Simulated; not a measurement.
All numbers below come from DFT PBE, scalar-relativistic, plane waves, PAW. Settings: cutoff 420 eV, Γ-centred meshes spaced at most about 0.3 Å⁻¹, and about 0.25 Å⁻¹ or finer for metals (2π included), Gaussian smearing. Spin is collinear in cells that carry moments; the others ran without spin or lost their moments.

These are static total energies at zero pressure.

Question: Which of these relaxed structures of YVC4N4 is the lowest in energy?
1.
(parallel moments up to 1.9 μB)
Space group P4/mmm (No. 123). a = 8.003 Å, b = 8.003 Å, c = 3.729 Å, α = 90.00°, β = 90.00°, γ = 90.00°
| atom | site | symmetry | x | y | z |
| --- | --- | --- | --- | --- | --- |
| Y | 1a | 4/mmm | 0.0000 | 0.0000 | 0.0000 |
| V | 1c | 4/mmm | 0.5000 | 0.5000 | 0.0000 |
| C | 4j | m.2m | 0.2180 | 0.7820 | 0.0000 |
| N | 4j | m.2m | 0.3216 | 0.6784 | 0.0000 |

2.
(no moments)
Space group P-43m (No. 215). a = 6.253 Å, b = 6.253 Å, c = 6.253 Å, α = 90.00°, β = 90.00°, γ = 90.00°
```tsv
atom	site	symmetry	x	y	z
Y	1b	-43m	0.5000	0.5000	0.5000
V	1a	-43m	0.0000	0.0000	0.0000
C	4e	.3m	0.1831	0.1831	0.1831
N	4e	.3m	0.2931	0.2931	0.2931
```

3.
(parallel moments up to 1.7 μB)
Space group P-43m (No. 215). a = 6.397 Å, b = 6.397 Å, c = 6.397 Å, α = 90.00°, β = 90.00°, γ = 90.00°
```csv
atom,site,symmetry,x,y,z
Y,1a,-43m,0.0000,0.0000,0.0000
V,1b,-43m,0.5000,0.5000,0.5000
C,4e,.3m,0.2156,0.2156,0.2156
N,4e,.3m,0.3224,0.3224,0.3224
```

Answer: 2. The next of these, cell 3, lies 115 meV/atom higher. All come from invented guesses. Even the lowest of the cells shown lies +0.05 eV/atom against the elements.

In such compounds of V a zero gap at this level may well be an artefact, since no Hubbard U is applied. The magnetic state reached may not be the lowest. Cells relaxed within their symmetry can be saddle points. Some types were kept out of the candidates beforehand, so the set may lack a known form.
